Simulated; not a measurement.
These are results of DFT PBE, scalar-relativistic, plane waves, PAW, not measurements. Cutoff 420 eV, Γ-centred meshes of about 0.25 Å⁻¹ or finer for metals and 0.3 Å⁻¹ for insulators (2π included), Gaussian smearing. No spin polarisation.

Temperature and zero-point effects are left out.

Two relaxed structures of Si2Mo5:

A. Space group Cmmm (No. 65), orthorhombic, a = 4.997 Å, b = 8.404 Å, c = 4.957 Å. Si is surrounded by 2 Mo at 2.44 Å, 2 Si at 2.50 Å and 8 Mo at 2.76–2.85 Å; around Mo on a site of symmetry mm2 lie 2 Mo at 2.41–2.55 Å, 4 Si at 2.76 Å, 2 Mo at 2.80 Å and 6 Mo at 3.01–3.13 Å; Mo on a site of symmetry mmm has 4 Si at 2.44 Å and 8 Mo at 2.80–2.87 Å; Mo on a site of symmetry m2m has 11 Mo at 2.82–3.13 Å and 4 Si at 2.85 Å.

B. Space group P4/mmm (No. 123), tetragonal, a = 4.456 Å, c = 5.578 Å. Around Si on its first site lie 8 Mo at 2.55 Å and 2 Mo at 2.79 Å; Si on its second site has 8 Mo at 2.71 Å and 4 Mo at 3.15 Å; Mo on a site of symmetry 2mm is surrounded by 1 Mo at 2.49 Å, 2 Si at 2.55 Å, 2 Mo at 2.71 Å, 2 Si at 2.71 Å and 5 Mo at 3.09–3.15 Å; around Mo on a site of symmetry 4/mmm lie 8 Mo at 2.71 Å, 2 Si at 2.79 Å and 4 Si at 3.15 Å.

Question: Which form is favoured at zero pressure, and by what margin per atom?

Answer: A is lower, by 234 meV/atom. A has space group Cmmm (No. 65), 14.9 Å³/atom and no gap on its mesh; B has space group P4/mmm (No. 123), 15.8 Å³/atom and no gap. Counting Mo atoms around Si (those within 1.25 times the shortest such distance or 1.15 times the sum of covalent radii, 1.27 where that leaves under three; a plus sign parts nearer from farther groups; a slash parts the counts of unlike sites), A has Si 2+8 and B has Si 8+2/8+4. A holds Si–Si chains (shortest 2.50 Å); in B the shortest Si–Si distance is 4.21 Å. The denser one is the lower, and pressure would at first widen the difference. Both come from trial cells of a structure search.

Trial moments fell under 0.15 μB along the way in Cmmm and P4/mmm; another start might hold them. With atoms moved at random, A came back. B had no clear such test and can be a saddle point.

Wall times, where recorded: PBE single point (2 runs, 7 atoms), 21 to 22 s each on one thread; PBE cell relaxation (2 runs, 7 atoms), 92 s to 2 min each on one thread; PBE phonon run, 27 min on 3 threads. They ran on Arm Neoverse V2. Launch command of the longest: `dft run input.yaml --threads 3 --pin off --max-ram 7680MiB --backend cpu --events-out ev --progress --plain --runs-dir out`. The times give a sense of scale, and aren't a controlled comparison. The hosts were shared, so the times are rough. The program was a development build.
